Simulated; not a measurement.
This guess for SnGe is about to be relaxed.

```
CELL_PARAMETERS angstrom
1.83464 -2.54028 0.00000
1.83464 2.54028 0.00000
0.00000 0.00000 5.08056
ATOMIC_POSITIONS crystal
Sn 0.50000 0.50000 0.00000
Ge 0.00000 0.00000 0.50000
```

The calculation used an electronic-structure code, DFT PBE, scalar-relativistic, plane waves, PAW. Cutoff 420 eV, Gaussian smearing, Γ-centred meshes. Cell and atoms relax on a converged mesh. In metals the finer mesh still leaves noise of several meV/atom or more. The steps can't lower the symmetry of their start. No spin polarisation.

A guess keeps its type if space group and coordination stay and the shape of the cell changes little (axis ratios within about 15 %, angles within 6°); the volume may change.

Problem. Will the relaxed cell still be of the starting type?

Solution. It doesn't keep its type. The symmetry goes from Cmmm (No. 65) to P4/mmm (No. 123). The end has the tetragonally distorted caesium chloride type. The volume per atom shrinks by 0.9 %, from 23.7 to 23.5 Å³. The shortest distance goes from 3.13 Å (Sn–Ge, Ge–Ge and Sn–Sn) to 3.13 Å (Sn–Ge). Counting neighbours within 15 % of an atom's shortest distance, the start has Ge 12, Sn 12 and the end Ge 12, Sn 12. In detail, at the end Sn has 8 Ge at 3.13 Å, 4 Sn at 3.47 Å and 2 Sn at 3.91 Å; Ge is surrounded by 8 Sn at 3.13 Å, 4 Ge at 3.47 Å and 2 Ge at 3.91 Å.

```yaml
crystal:
  lattice:
    - [3.46573, 0.00000, 0.00000]
    - [0.00000, 3.46573, 0.00000]
    - [0.00000, 0.00000, 3.90731]
  atoms:
    - { symbol: Sn, position: [0.50000, 0.50000, 0.00000] }
    - { symbol: Ge, position: [0.00000, 0.00000, 0.50000] }
```

The zero of energy is the elements' standard structures at the same level; no fitted shifts are applied. The references include grey tin.

Problem. At what energy does it end?

Solution. +0.22 eV/atom. A positive value: parting into the elements would lower its energy.

The last run used an 18×18×12 mesh (in the run's order of axes) for its 2-atom cell and Gaussian smearing of 0.10 eV. The end has Cmmm (No. 65) at a tolerance of 0.01 Å; the cell shown is made exact in the group found at 0.05 Å. Symmetry constrained the relaxation, so the result can be a saddle point.

Wall-clock times with 2 atoms in the input, where recorded: PBE single point, 3.2 s; PBE cell relaxation, 16 min. They ran on one thread of AMD EPYC (Zen 3). Launch command: `dft run input.yaml --threads 1 --pin off --max-ram 2560MiB --backend cpu --events-out ev --progress --plain --runs-dir out`. Each time covers all that its run computed. The hosts were shared, so the times are rough. The program was a development build.
